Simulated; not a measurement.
## Bi started on a Zn site in chalcopyrite ZnSnP2, 64 atoms, charge 0

The calculation used DFT, PBEsol, PAW, plane waves.

Command:

```sh
dft run in.yaml --threads 8 --pin off --max-ram 118750MiB --runs-dir r --events-out ev --progress --plain --backend cuda --devices 0,
```

The input less its lattice and atoms (starting moments on atoms near the defect: 1 μB in all):

```yaml
crystal:
  symmetry: { detect: false }
kpoints:
  mp_grid: { grid: [1, 1, 1], shift: [0.25, 0.25, 0.25] }
hamiltonian:
  xc: pbesol
magnetization:
  spin_polarized: true
scf:
  occupations: { method: fermi_dirac, width: 0.01 }
relax:
  f_tol: 0.03
  max_steps: 80
  escape_saddle: false
  adjacent_minimum: "off"
output:
  forces: true
  eigenvalues: true
  populations: true
```

Start:

```xyz
64
Lattice="11.2438 -0.0002 -0.0001 -0.0002 11.2438 -0.0001 -0.0001 -0.0001 11.2810" Properties=species:S:1:pos:R:3 pbc="T T T"
Zn    0.0120    0.0234    0.0038
Zn   11.2189    5.6107    0.0016
Zn    5.6227    0.0108    0.0335
Zn    5.5999    5.6099    0.0095
Zn   11.2192    2.8069    2.8234
Zn   11.2187    8.4542    2.8432
Zn    5.6394    8.4465    2.8330
Zn    2.8432   11.2430    8.4448
Zn    2.7910    5.6432    8.4443
Zn    8.4184   11.2257    8.5167
Zn    8.4367    5.6366    8.4581
Zn    2.8394    2.8332    5.6559
Zn    2.8339    8.4288    5.6133
Zn    8.4153    2.8233    5.6485
Zn    8.3959    8.4426    5.6319
Bi    5.6240    2.8021    2.8350
Sn    0.0012   11.2420    5.6264
Sn    0.0185    5.6246    5.6415
Sn    5.6385    0.0073    5.6403
Sn    5.6174    5.6060    5.6307
Sn    2.8027   11.2125    2.7965
Sn    2.8013    5.6349    2.8007
Sn    8.4289    0.0161    2.8044
Sn    8.4355    5.6351    2.8344
Sn    2.8106    2.8104   11.2491
Sn    2.7980    8.3925   11.2657
Sn    8.4278    2.8186   11.2684
Sn    8.4476    8.4097   11.2618
Sn    0.0188    2.8328    8.4382
Sn   11.2416    8.4230    8.4750
Sn    5.6095    2.8037    8.4738
Sn    5.6010    8.4624    8.4652
P     1.2853    1.4145    1.4014
P     1.2540    7.0692    1.3766
P     6.9055    1.3943    1.4134
P     6.8932    7.0517    1.4208
P     1.4963    1.3997    7.0642
P     1.5266    6.9882    7.0259
P     7.1856    1.4286    7.0570
P     7.1575    6.9903    7.0420
P     4.3529    4.2493    1.4350
P     4.3857    9.8510    1.4052
P    10.0151    4.2028    1.4036
P    10.0195    9.8769    1.3771
P     4.1727    1.5431    4.1943
P     4.2294    7.1721    4.1989
P     9.8730    1.5402    4.2416
P     9.8123    7.1516    4.2481
P     1.4096    4.0535    4.2400
P     1.3883    9.7286    4.2796
P     7.0331    4.0720    4.2439
P     7.0198    9.7266    4.2438
P     4.2107    1.2387    9.8992
P     4.1962    6.8437    9.8584
P     9.8479    1.2523    9.8585
P     9.8159    6.9074    9.8628
P     4.1050    4.2320    7.0170
P     4.0968    9.8376    7.0308
P     9.7191    4.2069    7.0398
P     9.6759    9.8639    7.0218
P     1.4005    4.3252    9.8733
P     1.4111    9.9305    9.8485
P     7.0566    4.3380    9.8635
P     7.0014    9.9801    9.8663
```

Steps:

```
 step  energy less the first (eV)  largest force component (eV/Å)
start                       0.000                           3.068
    1                      -2.416                           1.254
    2                      -3.103                           0.177
    3                      -3.136                           0.108
    4                      -3.153                           0.052
    5                      -3.160                           0.050
    6                      -3.162                           0.040
    7                      -3.163                           0.017
```

A structure on the way, about -3.10 eV from the start:

```
Zn Bi Sn P
1.0
    11.24383   -0.00024   -0.00005
    -0.00024   11.24383   -0.00005
    -0.00005   -0.00005   11.28096
Zn Bi Sn P
15 1 16 32
Direct
  0.00111 0.00044 0.99888
  0.99915 0.49984 0.99845
  0.49789 0.99563 0.99679
  0.50271 0.50623 0.99414
  0.99968 0.24960 0.25032
  0.99815 0.75010 0.25040
  0.50088 0.75065 0.24982
  0.25037 0.99922 0.74933
  0.24759 0.50106 0.74855
  0.74964 0.99791 0.75154
  0.75016 0.50102 0.74903
  0.24521 0.25386 0.50649
  0.25023 0.74964 0.49906
  0.75351 0.24678 0.50409
  0.74856 0.75007 0.50036
  0.49418 0.24598 0.24699
  0.00037 0.99995 0.50131
  0.00002 0.50057 0.50033
  0.50323 0.99549 0.50662
  0.49659 0.50469 0.50362
  0.24514 0.99305 0.24793
  0.24303 0.50772 0.25212
  0.75837 0.99542 0.25272
  0.75461 0.50422 0.24661
  0.24533 0.24942 0.99441
  0.25016 0.74960 0.99847
  0.75802 0.25275 0.99372
  0.75090 0.75075 0.99836
  0.00047 0.24969 0.74964
  0.99960 0.74965 0.74899
  0.50019 0.25016 0.75094
  0.49910 0.74941 0.75041
  0.11254 0.12526 0.12503
  0.10916 0.62758 0.12315
  0.63457 0.10779 0.10726
  0.61321 0.62699 0.12435
  0.13674 0.12507 0.62676
  0.13750 0.62585 0.62438
  0.63877 0.12536 0.62734
  0.63690 0.62669 0.62661
  0.37001 0.39826 0.10779
  0.38817 0.87400 0.12468
  0.89072 0.37523 0.12515
  0.89057 0.87419 0.12331
  0.35676 0.11890 0.39755
  0.37558 0.63963 0.37388
  0.87726 0.13792 0.37590
  0.87530 0.63854 0.37679
  0.12481 0.36287 0.37450
  0.12248 0.86028 0.37612
  0.63861 0.37531 0.38828
  0.62544 0.86251 0.37430
  0.37464 0.11180 0.87501
  0.37349 0.61226 0.87222
  0.87682 0.11133 0.87216
  0.87445 0.61242 0.87386
  0.36220 0.37529 0.62673
  0.36218 0.87305 0.62569
  0.86370 0.37491 0.62579
  0.86194 0.87472 0.62474
  0.12336 0.38830 0.87281
  0.12564 0.88676 0.87417
  0.62645 0.38821 0.87465
  0.62472 0.88566 0.87381
```

End:

```
Zn Bi Sn P
1.0
    11.24383   -0.00024   -0.00005
    -0.00024   11.24383   -0.00005
    -0.00005   -0.00005   11.28096
Zn Bi Sn P
15 1 16 32
Direct
  0.00301 0.00087 0.99987
  0.99995 0.50152 0.99643
  0.49858 0.99510 0.99494
  0.50814 0.50977 0.99271
  0.00187 0.25069 0.25092
  0.99602 0.74582 0.24957
  0.50104 0.75159 0.25027
  0.25189 0.00122 0.75100
  0.24729 0.50047 0.75076
  0.75013 0.99802 0.75049
  0.75064 0.50027 0.74750
  0.24277 0.25917 0.50919
  0.24820 0.75114 0.50089
  0.74964 0.24593 0.49870
  0.74980 0.74994 0.50028
  0.48139 0.23216 0.23483
  0.00166 0.99956 0.50166
  0.99956 0.50099 0.50194
  0.50504 0.99384 0.51004
  0.49672 0.50230 0.50057
  0.24619 0.99484 0.25265
  0.24422 0.51137 0.25247
  0.76164 0.99528 0.25278
  0.75158 0.50042 0.24615
  0.24502 0.25258 0.99704
  0.25134 0.75238 0.00093
  0.76172 0.25448 0.99480
  0.75165 0.75207 0.99924
  0.99735 0.24699 0.74686
  0.00073 0.75132 0.75087
  0.50133 0.25082 0.75204
  0.49787 0.74588 0.74919
  0.11362 0.12597 0.12715
  0.10909 0.62852 0.12155
  0.63970 0.10620 0.10484
  0.61416 0.62870 0.12533
  0.13815 0.12517 0.62647
  0.13740 0.62601 0.62613
  0.63990 0.12632 0.62859
  0.63760 0.62473 0.62400
  0.37117 0.40356 0.10691
  0.38931 0.87678 0.12727
  0.89352 0.37724 0.12601
  0.89303 0.87274 0.12326
  0.35505 0.11830 0.40605
  0.37596 0.64270 0.37605
  0.87931 0.13874 0.37641
  0.87295 0.63540 0.37676
  0.12546 0.36594 0.37492
  0.11977 0.85765 0.37459
  0.62515 0.36378 0.37528
  0.62677 0.86363 0.37472
  0.37500 0.11498 0.87727
  0.37265 0.61229 0.87497
  0.87700 0.11007 0.87317
  0.87377 0.61340 0.87331
  0.36371 0.37731 0.62888
  0.36195 0.87259 0.62784
  0.86057 0.37363 0.62250
  0.86284 0.87472 0.62482
  0.12031 0.38633 0.87067
  0.12724 0.88894 0.87516
  0.62869 0.38869 0.87521
  0.62402 0.88369 0.87158
```

Self-consistency was reached.

Time: 21 s of wall time on one NVIDIA GB300 with 8 processor threads, on a host shared with other runs; peak host memory 2.2 GiB.

Problem. How much energy did the relaxation gain, and which atom moved most?

Solution. 3.16 eV in 7 steps, from a start with small random displacements; atom 45 (P) moved 0.48 Å, the median atom 0.06 Å (drift of the whole cell removed).

The moment started at 1 μB and ended at 0.8 μB; no other spin state is shown. The one k point has no symmetry partners, which can distort the end along one axis.
